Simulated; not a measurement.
# Os, simple cubic: geometry optimisation

Method: DFT, BLYP, plane waves (420 eV) with PAW, scalar-relativistic. (PAW data from PBE, frozen cores regenerated.)

k-point mesh 13×13×13, Fermi-Dirac smearing 0.1 eV, no spin polarisation. Cell and atoms relax.

Starting structure:

```yaml
crystal:
  lattice:
    - [2.4722656457, 0.0, 0.0]
    - [0.0, 2.4722656457, 0.0]
    - [0.0, 0.0, 2.4722656457]
  atoms:
    - { symbol: Os, position: [0.0, 0.0, 0.0] }
hamiltonian:
  xc: blyp
  pseudopotentials:
    kind: paw
    paw:
      Os: "pseudopotentials/Os.paw"
basis:
  ecutwfc: 420
  fft_grid_basis: typed
kpoints:
  mp_grid: { grid: [13, 13, 13], shift: [0, 0, 0] }
magnetization:
  spin_polarized: false
scf:
  occupations: { method: fermi_dirac, width: 0.1 }
relax:
  max_steps: 60
  f_tol: 0.01
  cell: {}
```

The pressure at the start is 49.3 GPa. By how much does the volume change?

From 15.11 to 17.53 Å³ per atom, 16.0 %. The final cell has a = 2.598 Å.

How much energy does the relaxation gain?

323.2 meV per atom.

Cost: the BLYP relaxation behind this took 2.8 s on 2 threads of Intel Xeon Platinum 8488C (Sapphire Rapids). Command: `dft run input.yaml --threads 2 --pin off --max-ram 5120MiB --backend cpu --events-out ev --progress --plain --runs-dir out`. The host was shared, and the program was a development build.
